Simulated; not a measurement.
This La3YO2 structure is the end of a relaxation. The cell was found from a proposed guess, not taken from experiment.

Computed with an electronic-structure code, DFT PBE, scalar-relativistic, plane waves, PAW. Cutoff 420 eV, Γ-centred mesh, Gaussian smearing, no spin polarisation.

```xyz
6
Lattice="4.2451 0.0000 0.0000 0.0000 4.2451 0.0000 0.0000 0.0000 9.3910" Properties=species:S:1:pos:R:3 pbc="T T T"
La    0.0000    0.0000    0.3585
La    2.1226    2.1226    2.6127
La    2.1226    2.1226    6.8458
Y     0.0000    0.0000    5.3914
O     0.0000    2.1226    1.4817
O     2.1226    0.0000    1.4817
```

The zero of energy is the elements' standard structures at the same level (O₂ as a molecule); no fitted shifts are applied.

**Question.** Find its symmetry and describe it.

**Answer.** P4mm (No. 99). Conventional cell: a = 4.245 Å, c = 9.391 Å. La on its first site has 4 O at 2.40 Å, 4 La at 3.75 Å, 8 La at 4.18–4.25 Å and 1 Y at 4.36 Å; La on its second site has 4 O at 2.41 Å, 4 La at 3.75 Å, 4 Y at 4.09 Å and 5 La at 4.23–4.25 Å; around Y lie 4 La at 3.34 Å, 4 La at 4.09 Å, 4 Y at 4.25 Å and 1 La at 4.36 Å; O has 4 La at 2.40–2.41 Å and 4 O at 3.00 Å; 1 more site not described.

**Question.** How far does it lie from the elements in energy?

**Answer.** −1.76 eV/atom.

**Question.** Is it a metal?

**Answer.** Yes, bands cross the Fermi level on the 8×8×4 mesh.

The last run used an 8×8×4 mesh (in the run's order of axes) for its 6-atom cell and Gaussian smearing of 0.10 eV. Symmetry constrained the relaxation, so the result can be a saddle point. Another cell of the same search, in P4/mmm, lies 96 meV/atom lower, so this cell isn't the stable form at this level.

Cost: 3 of the runs behind this (PBE cell relaxation; inputs of 6 atoms) took 35 s to 1.7 min of wall time each, on one thread of Intel Xeon Platinum 8488C (Sapphire Rapids). Launch command: `dft run input.yaml --threads 1 --pin off --max-ram 2560MiB --backend cpu --events-out ev --progress --plain --runs-dir out`. The hosts were shared, and the program was a development build.
